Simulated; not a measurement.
Computed with DFT PBE, scalar-relativistic, plane waves, PAW. Settings: cutoff 420 eV, Γ-centred meshes spaced at most about 0.3 Å⁻¹, and about 0.25 Å⁻¹ or finer for metals (2π included), Gaussian smearing. No spin polarisation.

Temperature and zero-point effects are left out.

Compare these two cells of Li3GeN2, each relaxed at this level.

A.

```
CELL_PARAMETERS angstrom
3.57238 0.00000 0.00000
0.00000 3.57238 0.00000
0.00000 0.00000 4.92147
ATOMIC_POSITIONS crystal
Li 0.00000 0.00000 0.50000
Li 0.50000 0.50000 0.50000
Li 0.50000 0.50000 0.00000
Ge 0.00000 0.00000 0.00000
N 0.50000 0.00000 0.22154
N 0.00000 0.50000 0.77846
```

B.

```
CELL_PARAMETERS angstrom
4.77154 -1.51790 0.00000
4.77154 1.51790 0.00000
-3.14308 0.00000 4.91451
ATOMIC_POSITIONS crystal
Li 0.67628 0.67628 0.53453
Li 0.05832 0.05832 0.97327
Li 0.81759 0.81759 0.98668
Ge 0.36475 0.36475 0.48019
N 0.33800 0.33800 0.77412
N 0.74506 0.74506 0.25121
```

Question: Which form is favoured at zero pressure, and by what margin per atom?

Answer: B is lower, by 25 meV/atom. A has space group P-4m2 (No. 115), 10.5 Å³/atom and no gap on its mesh; B has space group Cm (No. 8), 11.9 Å³/atom and no gap. Counting N atoms around Ge and Li (those within 1.25 times the shortest such distance or 1.15 times the sum of covalent radii, 1.27 where that leaves under three; a slash parts the counts of unlike sites), A has Li 4, Ge 4 and B has Li 3/4, Ge 3. The lower one is the more open, so pressure narrows the difference. In A, Li on its first site is surrounded by 4 N at 2.25 Å, 2 Ge at 2.46 Å and 4 Li at 2.53 Å; Ge has 4 N at 2.09 Å and 6 Li at 2.46–2.53 Å; N has 2 Ge at 2.09 Å, 2 Li at 2.09 Å and 4 Li at 2.25 Å; 2 more sites not described. In B, around Li on its first site lie 3 N at 2.08 Å, 1 Li at 2.22 Å and 2 Ge at 2.50 Å; Ge has 3 N at 1.86–1.94 Å and 2 Li at 2.50 Å; N on its first site has 1 Ge at 1.86 Å, 4 Li at 2.03–2.08 Å and 2 Li at 2.33 Å; 3 more sites not described. Both come from invented guesses. The lowest form computed isn't among them: it has space group Cm (No. 8), 11.0 Å³/atom and lies 141 meV/atom below the best shown.

The k mesh leaves some 4 meV/atom of noise in the energy of each metallic cell. In P-4m2, Cm an odd number of electrons in the primitive cell allows no gap without spin; a larger cell or a magnetic state could open one. Cells relaxed within their symmetry can be saddle points. Some types were kept out of the candidates beforehand, so the set may lack a known form.
